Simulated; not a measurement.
## O started on a F site next to a F vacancy in cubic perovskite LiBaF3, 39 atoms, charge 0

A calculation with the program (PAW, plane waves); the settings stand in the input.

The input as it was run:

```yaml
crystal:
  lattice:
    - [7.917162, 0.000000, 0.000000]
    - [0.000000, 7.917162, 0.000000]
    - [0.000000, 0.000000, 7.917162]
  atoms:
    - { symbol: Ba, position: [0.996847, 0.000773, 0.999256] }
    - { symbol: Ba, position: [0.000332, 0.005540, 0.503828] }
    - { symbol: Ba, position: [0.002435, 0.498168, 0.996567] }
    - { symbol: Ba, position: [0.996426, 0.502526, 0.494758] }
    - { symbol: Ba, position: [0.500208, 0.005720, 0.000280] }
    - { symbol: Ba, position: [0.503468, 0.999334, 0.500086] }
    - { symbol: Ba, position: [0.498816, 0.500387, 0.002265] }
    - { symbol: Ba, position: [0.499590, 0.500119, 0.495635] }
    - { symbol: Li, position: [0.249698, 0.249284, 0.253856] }
    - { symbol: Li, position: [0.254325, 0.253608, 0.751732] }
    - { symbol: Li, position: [0.251634, 0.747380, 0.247182] }
    - { symbol: Li, position: [0.249896, 0.749570, 0.743317] }
    - { symbol: Li, position: [0.752167, 0.250777, 0.248888] }
    - { symbol: Li, position: [0.747373, 0.251073, 0.751175] }
    - { symbol: Li, position: [0.750527, 0.748580, 0.245806] }
    - { symbol: Li, position: [0.751396, 0.742712, 0.751624] }
    - { symbol: F, position: [0.246070, 0.249669, 0.001399] }
    - { symbol: F, position: [0.249813, 0.749656, 0.002370] }
    - { symbol: F, position: [0.252665, 0.749689, 0.498387] }
    - { symbol: F, position: [0.749569, 0.248458, 0.999969] }
    - { symbol: F, position: [0.750733, 0.250882, 0.500727] }
    - { symbol: F, position: [0.746151, 0.754664, 0.001730] }
    - { symbol: F, position: [0.748444, 0.750192, 0.500419] }
    - { symbol: F, position: [0.003496, 0.252468, 0.752953] }
    - { symbol: F, position: [0.001230, 0.748408, 0.255662] }
    - { symbol: F, position: [0.996082, 0.750535, 0.750450] }
    - { symbol: F, position: [0.500849, 0.254122, 0.251906] }
    - { symbol: F, position: [0.497578, 0.247386, 0.751587] }
    - { symbol: F, position: [0.496913, 0.748934, 0.252071] }
    - { symbol: F, position: [0.507568, 0.749525, 0.752453] }
    - { symbol: F, position: [0.248450, 0.999435, 0.245878] }
    - { symbol: F, position: [0.249542, 0.996736, 0.752772] }
    - { symbol: F, position: [0.252929, 0.500214, 0.250404] }
    - { symbol: F, position: [0.254173, 0.500657, 0.757119] }
    - { symbol: F, position: [0.749132, 0.001245, 0.254845] }
    - { symbol: F, position: [0.751000, 0.000656, 0.750493] }
    - { symbol: F, position: [0.755541, 0.499399, 0.251511] }
    - { symbol: F, position: [0.749418, 0.502970, 0.750152] }
    - { symbol: O, position: [0.255893, 0.250081, 0.498976] }
kpoints:
  mp_grid: { grid: [3, 3, 3] }
hamiltonian:
  xc: pbesol
scf:
  occupations: { method: fermi_dirac, width: 0.01 }
  max_iter: 4
output:
  forces: true
  eigenvalues: true
  stress: true
```

Started with:

```sh
dft run in.yaml --threads 8 --pin off --max-ram 13300MiB --runs-dir r --events-out ev --progress --plain
```

The end of the output:

```
PAW one-centre angular grid: Li, 110 points (default); XC on 64 Gauss nodes
PAW one-centre angular grid: F, 110 points (default); XC on 64 Gauss nodes
PAW one-centre angular grid: O, 110 points (default); XC on 64 Gauss nodes
Initial density: superposition of atomic densities (neutral atoms: chi_scale 0, normalization atom), corrected by the library's trained network
Initial wavefunctions: pseudopotential atomic-orbital guess
Functional: x = pbesol(κ = 0.804, μ = 0.12345679012345678), c = pbesol(β = 0.046)
SCF iter   1: F=—  HF=-66764.112303 eV  |F-HF|=—  |Δ(HF+E_count)|=         —  Δρ=1.48e-2  dr2=7.39e-1  ethr=1.77e-3  ⟨swp⟩=6.7  Hψ=10884  notcnv=0  defer=304
preconditioner: auto → Resta (q_TF=auto, 2.456 Å⁻¹)  ε∞=3.7  [insulator: Δε(μ)=1.407 eV  Ē_g=15.370 eV  σ=0.010 eV  W_gap=1.00  n_scr=122 (ndim 8)  ℏωp=25.4 eV  f_vac=0.006  D(μ)=0.00/eV (n_scr^D=0)  ε∞_Penn≈3.7]
SCF iter   2: F=—  HF=-66763.909604 eV  |F-HF|=—  |Δ(HF+E_count)|=   2.03e-1  Δρ=2.64e-3  dr2=4.85e-2  ethr=2.80e-4  ⟨swp⟩=12.6  Hψ=22338  notcnv=0
SCF iter   3: F=—  HF=-66763.903762 eV  |F-HF|=—  |Δ(HF+E_count)|=   5.84e-3  Δρ=1.12e-3  dr2=1.09e-2  ethr=1.84e-5  ⟨swp⟩=6.8  Hψ=14270  notcnv=0
automatic band count: iteration 3 solves 153 bands in place of 171: the levels show a gap, and the empty bands left out lie too high to hold charge; the band table lists the bands solved (type scf.n_extra_bands for more)
SCF iter   4: F=—  HF=-66763.908009 eV  |F-HF|=—  |Δ(HF+E_count)|=   4.25e-3  Δρ=2.81e-4  dr2=5.82e-4  ethr=4.14e-6  ⟨swp⟩=10.2  Hψ=21145  notcnv=0
automatic band count: iteration 4 solves 171 bands in place of 153: the SCF can't look for a level among the bands left out, or has no iteration left to take one in, so it keeps every band
Error: did not converge after 4 iterations: dr2 = 5.82e-4 (threshold 1.00e-7), under the density mixer `msr1`, which `scf.mixing.algorithm: auto` chose by the deck's other keys (type `scf.mixing.algorithm: msr1` to keep it); raise `scf.max_iter`, which need not help a stalled SCF, or adjust the mixing (`scf.mixing`) or, under a smearing, its width (`scf.occupations.width`, in either direction: ano
```

No converged result was reached.

Timing: the PBEsol single point behind this (39 atoms in its input) lasted 42 s of wall time on 8 threads of Arm Neoverse V1. The host was shared, and the program was a development build.
